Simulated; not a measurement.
Two states of PdPtF₅

```
CELL_PARAMETERS angstrom
4.96051 -0.02525 0.03145
-2.50212 4.35663 0.01225
0.04437 -2.86541 4.76266
ATOMIC_POSITIONS crystal
Pd 0.99016 0.99108 0.00571
Pt 0.50130 0.99761 0.48334
F 0.28016 0.17683 0.77272
F 0.92016 0.50697 0.72222
F 0.74803 0.85842 0.28959
F 0.41045 0.13274 0.24771
F 0.10158 0.56207 0.27590
```

Method: r2SCAN; PAW, plane waves to 500 eV, 4×5×4 (shifted by 0.5, 0.5, 0 steps) mesh, fermi-dirac occupations (width 0.1 eV), atoms fixed.

State A: no moments (no spin polarisation). State B: Pd1 up (collinear spin).

Task: Which state is lower, and how do they differ?

Result: State B is lower by 82.7 meV an atom at zero smearing; in free energy at this smearing B lies -72.4 meV an atom from A.

```tsv
state	free energy (meV/atom)	largest moment in a small sphere (μB)	net moment (μB/cell)	gap on mesh (eV)	pressure (GPa)	largest force (eV/Å)
A	72.4	0.00	0.00	metal	7.2	7.38
B	0.0	1.17	1.00	0.78	8.6	7.91
```

Origin: a cell with a point defect, so it need not be a known compound. Caveats: an odd or shifted mesh can miss the band edges, so this level's true gap may be smaller; no spin-orbit coupling, which can shift this gap by tenths of an eV; atoms or cell far from equilibrium; odd electron count without spin polarisation, so a magnetic state may lie lower; the k mesh is coarse if the cell is a metal.

Run times: of two timed runs behind this (inputs of 7 atoms), the shorter took 53 s of wall time and the longer 2.3 min, on one thread (processor not recorded). The program was a development build.
